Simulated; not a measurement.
# MnSe: one input, then a changed one

The cell was built from the zincblende type and relaxed in the same program; it needn't be a known or the stable phase. The listed cell was then made from it by scaling, straining or moving an atom.

First run: DFT, PBE, PAW with the program's default frozen-core files, scalar-relativistic.

Command: `dft run input.yaml --threads 1 --pin off --max-ram 3072MiB --backend cpu --events-out ev --progress --plain --runs-dir out` The run took about 17 s on 1 thread of a shared machine.

```yaml
crystal:
  lattice:
    - [0.0, 2.9951224321, 2.9951224321]
    - [2.9951224321, 0.0, 2.9951224321]
    - [2.9951224321, 2.9951224321, 0.0]
  atoms:
    - { symbol: Mn, position: [0.0, 0.0, 0.0], spin: 4.0 }
    - { symbol: Se, position: [0.25, 0.25, 0.25] }
magnetization:
  spin_polarized: true
kpoints:
  mp_grid: { grid: [11, 11, 11] }
scf:
  occupations: { method: fermi_dirac, width: 0.05 }
hamiltonian:
  xc: pbe
  pseudopotentials: { kind: paw }
output:
  forces: true
  stress: true
  eigenvalues: true
  efg: { contact_densities: true }
```

Result: converged; pressure -1.33 GPa; moment 4.99 μB; 13 SCF iterations.

The input is then changed:

```diff
@@ -13,7 +13,9 @@
 scf:
   occupations: { method: fermi_dirac, width: 0.05 }
+  algorithm: direct_min
 hamiltonian:
   xc: pbe
   pseudopotentials: { kind: paw }
+  dispersion: d3bj
 output:
   forces: true
```

Question: Predict the outcome of the changed run.

Answer: It converged; pressure -3.45 GPa; moment 4.99 μB; 9 SCF iterations.

The results part of its log:

```
SCF 1 converged in 9 iterations: F = -9369.203401 eV  dr2 = 3.74e-9
  Residual-converged pass: ⟨swp⟩=1.5  Hψ=2634  notcnv=0  max |occ|·‖R‖ = 6.1e-6 eV (tolerance 6.7e-6 eV)  dr2=3.74e-9  dr2_m=2.58e-10  dr2_onsite=1.34e-9  max |Δocc| = 1.9e-10
  greatest PAW one-centre occupation: 1.003 electrons in one spin orbital (limit 2), on the Mn atom at site 0 (counted from 0), in its partial waves of l = 1
SCF converged after 9 iterations
Magnetization: 4.9920 μB (17.9960 up, 13.0040 down)
Absolute magnetization: 4.9921 μB (∫|ρ↑−ρ↓|, with the PAW one-centre terms)
Spin contamination: 0.0148 ħ² per cell (⟨S²⟩ above its minimum at these occupations)
Per-site moments (μB) at R_I (Å): [(4.336701274336006, 1.0699639968778336), (0.09325151031055749, 1.0699639968778336)]
Free energy (F): -9369.203401 eV
Harris-Foulkes:  -9369.203401 eV  (|F-HF|=1.80e-9)
Internal energy: -9369.201829 eV  (E = F + TS)
E sigma→0 (E₀):  -9369.202615 eV
Entropy (-TS):   -0.001571 eV (-0.786 meV/atom)
Fermi energy:    7.293696 eV
--- Per-component energies (eV) ---
  E_band       = -763.549501
  E_kinetic    = 415.721314
  E_local      = -5282.891317  (includes V_loc(G=0)·N_el)
  E_nonlocal   = -343.595459
  E_hartree    = 2387.673984
  E_xc         = -214.267230
  E_vxc        = -238.764036  (∫ρ·V_xc dr)
  E_paw        = -3217.932463  (= ΣΔE_a)
  E_vpaw       = -89.371361  (= ΣTr[D̂ρ^β])
  E_aug_tail   = -0.000653  (compensation charges beyond the density's cutoff)
  E_ewald      = -3113.282732
  E_disp       = -0.627273  (pairwise vdW)
  E_smearing   = -0.001571  (= −TS)
  E_closure    = -0.000000  (closes the sum)
  Σ components = -9369.203401   (vs F -9369.203401, Δ=0.00e0)
--- Forces (eV/Å), atoms counted from 1 ---
  atom   1  Mn     0.00000000    -0.00000000     0.00000000
  atom   2  Se    -0.00000000     0.00000000    -0.00000000
  max |Σ_I F_I| component: 1.16e-16 eV/Å
--- Stress (GPa, compression-positive) ---
       -3.446343       0.000000      -0.000000
        0.000000      -3.446343       0.000000
       -0.000000       0.000000      -3.446343
  P = ⅓ Tr σ = -3.4463 GPa (-34.463 kbar)
--- PAW observables at the nuclei: V_zz in 10²¹ V/m², potentials from the cell's mean, atoms counted from 1 ---
  atom   1  Mn V_zz =    -0.000000   η = 0.0000   by run symmetry: forbidden
            electrostatic potential = -3025.424986 V   contact ρ = 87786.842742 e/Å³   contact ρ_s (e/Å³): all electrons -0.654610, valence +8.394756
  atom   2  Se V_zz =    +0.000000   η = 0.0000   by run symmetry: forbidden
            electrostatic potential = -4708.357719 V   contact ρ = 262871.889674 e/Å³   contact ρ_s (e/Å³): all electrons +3.123495, valence +2.948721
--- Band table (eV; the first three rows and the last of 112) ---
  k-point 0 ↑: bands = ["-74.9005", "-43.6468", "-43.6468", "-43.6468", "-40.3408", "-40.3408", "-40.3408", "-40.3379", "-40.3379", "-6.3122", "2.7804", "2.7804", "2.7804", "3.9476", "3.9476", "7.2891", "7.2891", "7.2891", "7.6014", "12.5108", "12.5108", "12.5108"]
  k-point 1 ↑: bands = ["-74.9005", "-43.6468", "-43.6468", "-43.6468", "-40.3409", "-40.3409", "-40.3409", "-40.3379", "-40.3379", "-6.2758", "2.7194", "2.7970", "2.7970", "3.9447", "3.9447", "6.6023", "7.2100", "7.2100", "8.2545", "12.4298", "12.6312", "12.6312"]
  k-point 2 ↑: bands = ["-74.9005", "-43.6470", "-43.6468", "-43.6468", "-40.3410", "-40.3409", "-40.3409", "-40.3379", "-40.3379", "-6.1754", "2.5620", "2.8399", "2.8399", "3.9423", "3.9423", "5.7976", "7.0071", "7.0071", "8.9117", "12.4170", "12.8907", "12.8907"]
  k-point 55 ↓: bands = ["-70.1430", "-40.3243", "-40.3242", "-40.3231", "-40.3195", "-40.3194", "-38.9780", "-38.9762", "-38.9759", "-5.4837", "3.2749", "3.5515", "4.2832", "7.4747", "7.8820", "8.2725", "8.5057", "8.9171", "12.6951", "13.5093", "14.2552", "14.9494"]
```
